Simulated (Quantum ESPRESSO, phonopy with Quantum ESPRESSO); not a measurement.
## HfO2 (Fm-3m): a volume series of phonon spectra

Aim: how the vibrations of HfO2 shift with volume, and the expansion that follows.

Method: DFT PBEsol, scalar-relativistic, plane waves, PseudoDojo norm-conserving pseudopotentials, in Quantum ESPRESSO 7.5.

Most raw output is cut from this account.

## Step 1: The structure

The structure is cubic, space group Fm-3m (No. 225). Conventional cell: a = 5.115 Å, b = 5.115 Å, c = 5.115 Å, α = 90.00°, β = 90.00°, γ = 90.00°. Nearest to Hf lie 8 O at 2.21 Å. Nearest to O lie 4 Hf at 2.21 Å. Farther neighbours and most contacts between anions are not listed.

## Step 2: Probe on a coarse mesh

Before spending time, one coarse run tells the gap and the pressure of the starting cell.

Contents of probe.in:

```
&control
   calculation = 'scf'
   prefix = 'x'
   outdir = './tmp'
   pseudo_dir = './pseudo'
   tprnfor = .true.
   tstress = .true.
   verbosity = 'high'
/
&system
   ibrav = 0
   nat = 3
   ntyp = 2
   ecutwfc = 84.0
   occupations = 'smearing'
   smearing = 'gaussian'
   degauss = 0.01
/
&electrons
   conv_thr = 1.0d-07
   mixing_beta = 0.7
   electron_maxstep = 100
/
ATOMIC_SPECIES
 Hf    178.4900  Hf.upf
 O      15.9990  O.upf
CELL_PARAMETERS angstrom
     0.000000000    2.557500000    2.557500000
     2.557500000    0.000000000    2.557500000
     2.557500000    2.557500000    0.000000000
ATOMIC_POSITIONS crystal
 Hf     0.000000000   0.000000000   0.000000000
 O      0.250000000   0.250000000   0.250000000
 O      0.750000000   0.750000000   0.750000000
K_POINTS automatic
 6 6 6 0 0 0
```

Launch:

```
$ OMP_NUM_THREADS=1 mpirun -n 8 pw.x -nk 8 -in probe.in > probe.out
```

The job ended after 3 s (8 MPI ranks of Arm Neoverse V1, shared host; 23 s of CPU time).

A gap read on the k-mesh alone can miss the band edges.

Numbers from this step:

- volume per atom: 11.15 Å³
- pressure: -13.20 GPa
- gap on the k-mesh: 3.641 eV

The start is under -13 GPa at this level and looks like an insulator or semiconductor on this mesh.

## Step 3: Finding the static equilibrium

The vibrations must be taken about the equilibrium of this functional, not about the starting cell, so the structure is relaxed.

Contents of relax.in:

```
&control
   calculation = 'vc-relax'
   prefix = 'x'
   outdir = './tmp'
   pseudo_dir = './pseudo'
   tprnfor = .true.
   tstress = .true.
   forc_conv_thr = 2.0d-05
   etot_conv_thr = 1.0d-07
   nstep = 40
/
&system
   ibrav = 0
   nat = 3
   ntyp = 2
   ecutwfc = 84.0
   occupations = 'fixed'
   nbnd = 14
/
&electrons
   conv_thr = 1.0d-11
   mixing_beta = 0.7
   electron_maxstep = 100
/
&ions
/
&cell
   press_conv_thr = 0.1
/
ATOMIC_SPECIES
 Hf    178.4900  Hf.upf
 O      15.9990  O.upf
CELL_PARAMETERS angstrom
     0.000000000    2.557500000    2.557500000
     2.557500000    0.000000000    2.557500000
     2.557500000    2.557500000    0.000000000
ATOMIC_POSITIONS crystal
 Hf     0.000000000   0.000000000   0.000000000
 O      0.250000000   0.250000000   0.250000000
 O      0.750000000   0.750000000   0.750000000
K_POINTS automatic
 8 8 8 0 0 0
```

Launch:

```
$ OMP_NUM_THREADS=1 mpirun -n 8 pw.x -nk 8 -in relax.in > relax.out
```

Run time: 27 s. Hardware: 8 MPI ranks; 3.6 min of CPU time.

Relaxation path:

| step | energy less that of the first step (eV) | largest force (eV/Å) | volume (Å³) |
| --- | --- | --- | --- |
| 1 | 0.0000 | 0.0000 | 33.46 |
| 2 | -0.0734 | 0.0000 | 31.25 |
| 3 | -0.0778 | 0.0000 | 31.70 |
| 4 | -0.0778 | 0.0000 | 31.66 |
| 5 | -0.0778 | 0.0000 | 31.66 |
| 6 | -0.0775 | 0.0000 | 31.66 |

| conventional cell, symmetrised | before | after | change |
| --- | --- | --- | --- |
| a (Å) | 5.115 | 5.022 | -1.8 % |
| b (Å) | 5.115 | 5.022 | -1.8 % |
| c (Å) | 5.115 | 5.022 | -1.8 % |
| volume (Å³/atom) | 11.15 | 10.55 | -5.4 % |

Final coordinates:

```xyz
3
Lattice="0.0000 2.5108 2.5108 2.5108 0.0000 2.5108 2.5108 2.5108 0.0000" Properties=species:S:1:pos:R:3 pbc="T T T"
Hf    0.0000    0.0000    0.0000
O     1.2554    1.2554    1.2554
O     3.7662    3.7662    3.7662
```

This step gave:

| Property | Result |
| --- | --- |
| volume per atom | 10.55 Å³ |
| pressure | -0.02600 GPa |
| gap on the k-mesh | 3.782 eV |

After the last step pw.x solved the final cell once more on a basis chosen for it, which moves the energy without moving the atoms.

## Step 4: Ground state at this cell

A tight ground state at this cell gives the energy of this member; its pressure is the stress at this cutoff, which can carry an offset from the finite basis.

Contents of scf.in:

```
&control
   calculation = 'scf'
   prefix = 'x'
   outdir = './tmp'
   pseudo_dir = './pseudo'
   tprnfor = .true.
   tstress = .true.
/
&system
   ibrav = 0
   nat = 3
   ntyp = 2
   ecutwfc = 84.0
   occupations = 'fixed'
   nbnd = 14
/
&electrons
   conv_thr = 1.0d-12
   mixing_beta = 0.7
   electron_maxstep = 100
/
ATOMIC_SPECIES
 Hf    178.4900  Hf.upf
 O      15.9990  O.upf
CELL_PARAMETERS angstrom
     0.000000000    2.510816790    2.510816790
     2.510816790    0.000000000    2.510816790
     2.510816790    2.510816790    0.000000000
ATOMIC_POSITIONS crystal
 Hf     0.000000000   0.000000000   0.000000000
 O      0.250000000   0.250000000   0.250000000
 O      0.750000000   0.750000000   0.750000000
K_POINTS automatic
 8 8 8 0 0 0
```

Launch:

```
$ OMP_NUM_THREADS=1 mpirun -n 8 pw.x -nk 8 -in scf.in > scf.out
```

Wall time 8.1 s (8 MPI ranks); 64 s of CPU time.

On a basis chosen for the relaxed cell the pressure is -0.026 GPa, small enough for phonons.

## Step 5: Zone-centre response

In a polar crystal the Born charges and ε∞ give the long-range dipole term that a finite supercell misses. They are those of this k-mesh and were not tested on a denser one; where the gap is small they converge slowly, and the LO modes with them.

Contents of ph.in:

```
phonons
&inputph
   prefix = 'x'
   outdir = './tmp'
   fildyn = 'x.dyn'
   tr2_ph = 1.0d-18
   epsil = .true.
/
0.000000000 0.000000000 0.000000000
```

scf.in is that of step 4.

Launch:

```
$ OMP_NUM_THREADS=1 mpirun -n 8 ph.x -nk 8 -in ph.in > ph.out
```

It took 1.7 min on 8 MPI ranks; 14 min of CPU time.

ε∞:

```
5.23 0.00 0.00
0.00 5.23 0.00
0.00 0.00 5.23
```

Born charge (rows field, columns displacement), before the sum rule (e), principal values of the symmetric part by kind of site:

| atom | atoms with these values | low | middle | high | mean |
| --- | --- | --- | --- | --- | --- |
| Hf1 | 1 | 5.52 | 5.52 | 5.52 | 5.52 |
| O2 | 2 | -2.76 | -2.76 | -2.76 | -2.76 |

In full for Hf1:

```
5.52 0.00 0.00
0.00 5.52 0.00
0.00 0.00 5.52
```

The Born charges sum to zero within 5.3e-4 e; the rest is removed before use. Acoustic frequencies in this log differ from zero by the error of the sum rule, which ph.x does not impose. This version of ph.x has a suspected fault in its gradient-corrected response, so the tensors carry some doubt.

## Step 6: Forces on a displaced cell

One atom (for the harmonic constants) or a pair of atoms (for the cubic ones) is moved by a few hundredths of an ångström; the forces on all atoms give a column of force constants. The threshold is tight because the forces are small.

System of this step: HfO2. The structure is orthorhombic, space group Imm2 (No. 44). The conventional cell has a = 7.102 Å, b = 10.043 Å, c = 7.102 Å, α = 90.00°, β = 90.00°, γ = 90.00°. Hf has 8 O at 2.16 to 2.19 Å nearest. Hf has 8 O at 2.17 Å nearest. Nearest to Hf lie 8 O at 2.17 Å. O has 4 Hf at 2.16 to 2.17 Å nearest. Farther neighbours and most contacts between anions are not listed.

Contents of disp-00001.in:

```
&control
   calculation = 'scf'
   prefix = 'x'
   outdir = './tmp'
   pseudo_dir = './pseudo'
   tprnfor = .true.
   disk_io = 'none'
/
&system
   ibrav = 0
   nat = 24
   ntyp = 2
   ecutwfc = 84.0
   occupations = 'fixed'
   nbnd = 98
/
&electrons
   conv_thr = 1.0d-11
   mixing_beta = 0.7
   electron_maxstep = 100
/
ATOMIC_SPECIES
 Hf    178.4900  Hf.upf
 O      15.9990  O.upf
CELL_PARAMETERS angstrom
     0.000000000    5.021633580    5.021633580
     5.021633580    0.000000000    5.021633580
     5.021633580    5.021633580    0.000000000
ATOMIC_POSITIONS crystal
 Hf     0.002816242   0.000000000   0.000000000
 Hf     0.500000000   0.000000000   0.000000000
 Hf     0.000000000   0.500000000   0.000000000
 Hf     0.500000000   0.500000000   0.000000000
 Hf     0.000000000   0.000000000   0.500000000
 Hf     0.500000000   0.000000000   0.500000000
 Hf     0.000000000   0.500000000   0.500000000
 Hf     0.500000000   0.500000000   0.500000000
 O      0.125000000   0.125000000   0.125000000
 O      0.625000000   0.125000000   0.125000000
 O      0.125000000   0.625000000   0.125000000
 O      0.625000000   0.625000000   0.125000000
 O      0.125000000   0.125000000   0.625000000
 O      0.625000000   0.125000000   0.625000000
 O      0.125000000   0.625000000   0.625000000
 O      0.625000000   0.625000000   0.625000000
 O      0.375000000   0.375000000   0.375000000
 O      0.875000000   0.375000000   0.375000000
 O      0.375000000   0.875000000   0.375000000
 O      0.875000000   0.875000000   0.375000000
 O      0.375000000   0.375000000   0.875000000
 O      0.875000000   0.375000000   0.875000000
 O      0.375000000   0.875000000   0.875000000
 O      0.875000000   0.875000000   0.875000000
K_POINTS automatic
 3 3 3 0 0 0
```

Launch:

```
$ OMP_NUM_THREADS=1 mpirun -n 4 pw.x -nk 4 -in disp-00001.in > disp-00001.out
```

Wall time 7.8 min (4 MPI ranks).

Numbers from this step:

- gap on the k-mesh: 3.781 eV

Force by atom:

| atom | x (eV/Å) | y (eV/Å) | z (eV/Å) | size |
| --- | --- | --- | --- | --- |
| Hf1 | 0.000 | -0.212 | -0.212 | 0.300 |
| Hf2 | 0.000 | 0.131 | 0.131 | 0.185 |
| Hf3 | 0.064 | -0.064 | 0.067 | 0.113 |
| Hf4 | -0.064 | 0.067 | -0.064 | 0.113 |
| Hf5 | 0.064 | 0.067 | -0.064 | 0.113 |
| Hf6 | -0.064 | -0.064 | 0.067 | 0.113 |
| Hf7 | 0.000 | 0.003 | 0.003 | 0.004 |
| Hf8 | 0.000 | -0.006 | -0.006 | 0.008 |
| O9 | -0.010 | 0.013 | 0.013 | 0.021 |
| O10 | 0.014 | 0.008 | 0.008 | 0.018 |
| O11 | 0.000 | 0.022 | 0.023 | 0.032 |
| O12 | 0.000 | -0.014 | -0.014 | 0.020 |
| O13 | 0.000 | 0.023 | 0.022 | 0.032 |
| O14 | 0.000 | -0.014 | -0.014 | 0.020 |
| O15 | -0.016 | 0.002 | 0.002 | 0.016 |
| O16 | 0.016 | 0.001 | 0.001 | 0.016 |
| O17 | 0.016 | 0.002 | 0.002 | 0.016 |
| O18 | -0.016 | 0.001 | 0.001 | 0.016 |
| O19 | 0.000 | -0.014 | -0.014 | 0.020 |
| O20 | 0.000 | 0.022 | 0.023 | 0.032 |
| O21 | 0.000 | -0.014 | -0.014 | 0.020 |
| O22 | 0.000 | 0.023 | 0.022 | 0.032 |
| O23 | 0.010 | 0.013 | 0.013 | 0.021 |
| O24 | -0.014 | 0.008 | 0.008 | 0.018 |

At this level the gap is 3.78 eV on the k-mesh of the self-consistent run, which can miss the band edges.

## Step 7: A displaced supercell

disp-00002.in, as its differences from disp-00001.in of step 6:

```diff
@@ -29,3 +29,3 @@
 ATOMIC_POSITIONS crystal
- Hf     0.002816242   0.000000000   0.000000000
+ Hf     0.000000000   0.000000000   0.000000000
  Hf     0.500000000   0.000000000   0.000000000
@@ -37,3 +37,3 @@
  Hf     0.500000000   0.500000000   0.500000000
- O      0.125000000   0.125000000   0.125000000
+ O      0.127816242   0.125000000   0.125000000
  O      0.625000000   0.125000000   0.125000000
```

Launch:

```
$ OMP_NUM_THREADS=1 mpirun -n 4 pw.x -nk 4 -in disp-00002.in > disp-00002.out
```

Run time: 11 min. Hardware: 4 MPI ranks; 44 min of CPU time.

## Step 8: Phonons, V/V0 1

This step: DFT PBEsol, scalar-relativistic, plane waves, PseudoDojo norm-conserving pseudopotentials (phonopy with Quantum ESPRESSO 4.10.0 / 7.5).

The job ended after 11 min (8 threads).

Numbers from this step:

```yaml
point_group: m-3m
highest_frequency: 699.7 cm⁻¹
lowest_frequency_on_the_path: -224.7 cm⁻¹
```

Phonopy, LO-TO term from ph.x's tensors. The phonon branches at the labelled points (cm⁻¹):

| point | branch 1 | branch 2 | branch 3 | branch 4 | branch 5 | branch 6 | branch 7 | branch 8 | branch 9 |
| --- | --- | --- | --- | --- | --- | --- | --- | --- | --- |
| Γ | 0 | 0 | 0 | 237 | 237 | 586 | 586 | 586 | 624 |
| halfway | 73 | 73 | 193 | 285 | 285 | 395 | 584 | 584 | 665 |
| X | -225 | 98 | 98 | 257 | 308 | 308 | 567 | 567 | 700 |
| halfway | -193 | 98 | 114 | 245 | 317 | 322 | 564 | 572 | 691 |
| U | -60 | 100 | 145 | 217 | 344 | 355 | 550 | 582 | 669 |
| jump to K | -60 | 100 | 145 | 217 | 344 | 355 | 550 | 582 | 669 |
| halfway | 94 | 95 | 163 | 273 | 411 | 494 | 500 | 599 | 614 |
| Γ | 0 | 0 | 0 | 237 | 237 | 586 | 586 | 586 | 624 |
| halfway | 80 | 80 | 140 | 339 | 339 | 548 | 548 | 551 | 607 |
| L | 89 | 89 | 193 | 407 | 407 | 508 | 520 | 520 | 595 |
| halfway | 96 | 146 | 189 | 300 | 308 | 454 | 504 | 613 | 619 |
| W | 100 | 173 | 177 | 186 | 186 | 473 | 473 | 638 | 639 |
| halfway | -158 | 99 | 128 | 236 | 279 | 369 | 544 | 590 | 682 |
| X | -225 | 98 | 98 | 257 | 308 | 308 | 567 | 567 | 700 |

The modes has structure finer than the step of the table below, so its rows give means over 25 cm⁻¹, whole bins alone (the curve runs from -229 to 730 cm⁻¹). Peaks (cm⁻¹: height): Hf 96.6: 0.0517, 187.2: 0.0212; O 301.8: 0.015, 585.4: 0.0288.

Phonopy on the run's constants, 19x19x19 mesh, Gaussian sigma 6.9 cm⁻¹. The modes by wavenumber; means over each step; values in 1/cm⁻¹/cell:

| wavenumber (cm⁻¹) | Hf | O |
| --- | --- | --- |
| -200 | 0 | 4.6e-4 |
| -175 | 0 | 5.3e-4 |
| -150 | 0 | 6.5e-4 |
| -125 | 0 | 4.7e-4 |
| -100 | 0 | 5.2e-4 |
| -75 | 0 | 4.8e-4 |
| -50 | 0 | 6.0e-4 |
| -25 | 0 | 1.0e-5 |
| 0 | 1.9e-5 | 9.8e-6 |
| 25 | 3.6e-4 | 2.3e-4 |
| 50 | 0.00237 | 2.8e-4 |
| 75 | 0.0170 | 9.4e-4 |
| 100 | 0.0374 | 9.3e-4 |
| 125 | 0.0126 | 0.00140 |
| 150 | 0.0108 | 0.00167 |
| 175 | 0.0141 | 0.00220 |
| 200 | 0.0144 | 0.00320 |
| 225 | 0.00603 | 0.00321 |
| 250 | 0.00227 | 0.00622 |
| 275 | 3.5e-4 | 0.0114 |
| 300 | 2.4e-4 | 0.0144 |
| 325 | 1.8e-4 | 0.0120 |
| 350 | 1.4e-4 | 0.0107 |
| 375 | 1.0e-4 | 0.0105 |
| 400 | 8.1e-5 | 0.0106 |
| 425 | 7.0e-5 | 0.00878 |
| 450 | 8.3e-5 | 0.00915 |
| 475 | 4.4e-5 | 0.00626 |
| 500 | 2.2e-5 | 0.00995 |
| 525 | 1.8e-5 | 0.0134 |
| 550 | 2.7e-5 | 0.0140 |
| 575 | 4.9e-5 | 0.0229 |
| 600 | 2.8e-4 | 0.0246 |
| 625 | 5.7e-4 | 0.0180 |
| 650 | 2.3e-4 | 0.0107 |
| 675 | 7.9e-5 | 0.00658 |
| 700 | 6.8e-6 | 0.00173 |

No LO-TO term. Modes at Γ, with each element's share of the kinetic energy:

| mode | frequency (cm⁻¹) | symmetry | Hf % | O % |
| --- | --- | --- | --- | --- |
| 1 | 0.0 | T1u | 85 | 15 |
| 2 | 0.0 | T1u | 85 | 15 |
| 3 | 0.0 | T1u | 85 | 15 |
| 4 | 237.4 | T1u | 15 | 85 |
| 5 | 237.4 | T1u | 15 | 85 |
| 6 | 237.4 | T1u | 15 | 85 |
| 7 | 585.9 | T2g | 0 | 100 |
| 8 | 585.9 | T2g | 0 | 100 |
| 9 | 585.9 | T2g | 0 | 100 |

Displacements in mode 5 (237.4 cm⁻¹), the largest set to 1:
```
Hf1 -0.02 -0.03 -0.18
O2   0.12  0.14  1.00
O3   0.12  0.14  1.00
```

Displacements in mode 9 (585.9 cm⁻¹), the largest set to 1:
```
Hf1  0.00  0.00  0.00
O2  -0.15  0.19  1.00
O3   0.15 -0.19 -1.00
```

The lowest frequency on the path is -225 cm⁻¹, so the cell is unstable here and gives no valid free energy.

The time given is that of the 2 pw.x runs on displaced cells behind this step.

## Step 9: Self-consistent run, V/V0 1.015

This step: DFT PBEsol, scalar-relativistic, plane waves, PseudoDojo norm-conserving pseudopotentials (Quantum ESPRESSO 7.5).

System of this step: HfO2. It takes space group Fm-3m (No. 225, cubic). The conventional cell has a = 5.047 Å, b = 5.047 Å, c = 5.047 Å, α = 90.00°, β = 90.00°, γ = 90.00°. Nearest to Hf lie 8 O at 2.19 Å. Nearest to O lie 4 Hf at 2.19 Å. Farther neighbours and most contacts between anions are not listed.

scf.in: that of step 5 with these lines changed.

```diff
@@ -25,5 +25,5 @@
 CELL_PARAMETERS angstrom
-     0.000000000    2.510816790    2.510816790
-     2.510816790    0.000000000    2.510816790
-     2.510816790    2.510816790    0.000000000
+     0.000000000    2.523308621    2.523308621
+     2.523308621    0.000000000    2.523308621
+     2.523308621    2.523308621    0.000000000
 ATOMIC_POSITIONS crystal
```

Launch:

```
$ OMP_NUM_THREADS=1 mpirun -n 8 pw.x -nk 8 -in scf.in > scf.out
```

The job ended after 8.2 s (8 MPI ranks; 65 s of CPU time).

At this level the gap is 3.74 eV on the k-mesh of the self-consistent run, which can miss the band edges.

## Step 10: Born charges and dielectric tensor

ph.in is that of step 5.

scf.in is that of step 9.

Launch:

```
$ OMP_NUM_THREADS=1 mpirun -n 8 ph.x -nk 8 -in ph.in > ph.out
```

Run time: 1.7 min. Hardware: 8 MPI ranks; 14 min of CPU time.

ε∞:

```
5.24 0.00 0.00
0.00 5.24 0.00
0.00 0.00 5.24
```

The Born charges sum to zero within 5.3e-4 e; the rest is removed before use. Acoustic frequencies in this log differ from zero by the error of the sum rule, which ph.x does not impose. This version of ph.x has a suspected fault in its gradient-corrected response, so the tensors carry some doubt.

## Step 11: A displaced supercell

System of this step: HfO2. The structure is orthorhombic, space group Imm2 (No. 44). Conventional cell: a = 7.137 Å, b = 10.093 Å, c = 7.137 Å, α = 90.00°, β = 90.00°, γ = 90.00°. Nearest to Hf lie 8 O at 2.17 to 2.20 Å. Nearest to Hf lie 8 O at 2.19 Å. Nearest to O lie 4 Hf at 2.17 to 2.19 Å. Farther neighbours and most contacts between anions are not listed.

disp-00001.in: that of step 6 with these lines changed.

```diff
@@ -25,7 +25,7 @@
 CELL_PARAMETERS angstrom
-     0.000000000    5.021633580    5.021633580
-     5.021633580    0.000000000    5.021633580
-     5.021633580    5.021633580    0.000000000
+     0.000000000    5.046617243    5.046617243
+     5.046617243    0.000000000    5.046617243
+     5.046617243    5.046617243    0.000000000
 ATOMIC_POSITIONS crystal
- Hf     0.002816242   0.000000000   0.000000000
+ Hf     0.002802300   0.000000000   0.000000000
  Hf     0.500000000   0.000000000   0.000000000
```

Launch:

```
$ OMP_NUM_THREADS=1 mpirun -n 4 pw.x -nk 4 -in disp-00001.in > disp-00001.out
```

The job ended after 6.8 min (4 MPI ranks).

## Step 12: Phonons, V/V0 1.015

This step: DFT PBEsol, scalar-relativistic, plane waves, PseudoDojo norm-conserving pseudopotentials (phonopy with Quantum ESPRESSO 4.10.0 / 7.5).

Run time: 14 min. Hardware: 8 threads.

Phonopy, LO-TO term from ph.x's tensors. Phonon branches along the path, in cm⁻¹:

| point | branch 1 | branch 2 | branch 3 | branch 4 | branch 5 | branch 6 | branch 7 | branch 8 | branch 9 |
| --- | --- | --- | --- | --- | --- | --- | --- | --- | --- |
| Γ | 0 | 0 | 0 | 222 | 222 | 573 | 573 | 573 | 614 |
| halfway | 68 | 68 | 190 | 271 | 271 | 383 | 571 | 571 | 654 |
| X | -233 | 92 | 92 | 253 | 294 | 294 | 555 | 555 | 687 |
| halfway | -204 | 92 | 107 | 240 | 303 | 309 | 551 | 560 | 678 |
| U | -95 | 94 | 139 | 211 | 330 | 343 | 538 | 570 | 656 |
| jump to K | -94 | 94 | 139 | 211 | 330 | 343 | 538 | 570 | 656 |
| halfway | 90 | 91 | 158 | 259 | 399 | 482 | 488 | 586 | 603 |
| Γ | 0 | 0 | 0 | 222 | 222 | 573 | 573 | 573 | 614 |
| halfway | 77 | 77 | 135 | 326 | 326 | 536 | 536 | 539 | 596 |
| L | 84 | 84 | 184 | 395 | 395 | 498 | 507 | 507 | 584 |
| halfway | 90 | 141 | 182 | 287 | 295 | 442 | 492 | 602 | 606 |
| W | 92 | 153 | 158 | 181 | 181 | 461 | 461 | 626 | 627 |
| halfway | -172 | 92 | 123 | 231 | 264 | 357 | 532 | 577 | 670 |
| X | -233 | 92 | 92 | 253 | 294 | 294 | 555 | 555 | 687 |

The lowest frequency on the path is -233 cm⁻¹, so the cell is unstable here and gives no valid free energy. The highest zone-centre mode (no LO–TO term) moved by -2.2 % for a volume change of +1.5 %.

The time given is that of the 2 pw.x runs on displaced cells behind this step.

## Step 13: Ground state at this cell, V/V0 0.985

This step: DFT PBEsol, scalar-relativistic, plane waves, PseudoDojo norm-conserving pseudopotentials (Quantum ESPRESSO 7.5).

System of this step: HfO2. The structure is cubic, space group Fm-3m (No. 225). The conventional cell has a = 4.996 Å, b = 4.996 Å, c = 4.996 Å, α = 90.00°, β = 90.00°, γ = 90.00°. Nearest to Hf lie 8 O at 2.16 Å. O has 4 Hf at 2.16 Å nearest. Farther neighbours and most contacts between anions are not listed.

scf.in: that of step 10 with these lines changed.

```diff
@@ -25,5 +25,5 @@
 CELL_PARAMETERS angstrom
-     0.000000000    2.523308621    2.523308621
-     2.523308621    0.000000000    2.523308621
-     2.523308621    2.523308621    0.000000000
+     0.000000000    2.498199407    2.498199407
+     2.498199407    0.000000000    2.498199407
+     2.498199407    2.498199407    0.000000000
 ATOMIC_POSITIONS crystal
```

Launch:

```
$ OMP_NUM_THREADS=1 mpirun -n 8 pw.x -nk 8 -in scf.in > scf.out
```

Elapsed: 7.7 s, on 8 MPI ranks.

The run ends at a pressure of 4.16 GPa.

## Step 14: Born charges and dielectric tensor

ph.in is that of step 10.

scf.in is that of step 13.

Launch:

```
$ OMP_NUM_THREADS=1 mpirun -n 8 ph.x -nk 8 -in ph.in > ph.out
```

Wall time 1.7 min (8 MPI ranks); 13 min of CPU time.

The Born charges sum to zero within 5.2e-4 e; the rest is removed before use. Acoustic frequencies in this log differ from zero by the error of the sum rule, which ph.x does not impose. This version of ph.x has a suspected fault in its gradient-corrected response, so the tensors carry some doubt.

[end of part 1 of 2]

[Logs are printed without paths, hosts, clocks, repeated set-up lines and the standing remarks that a program may print on its own settings, such as how far it seeks lower states.]

[Hosts, paths, dates, database ids (printed as entryN), source tags and the programs' standing remarks are cut or masked in the printed files.]

[A step with changed settings may run another functional than the one named; its input shows which.]

[Of the runs on displaced cells, only some may be shown.]
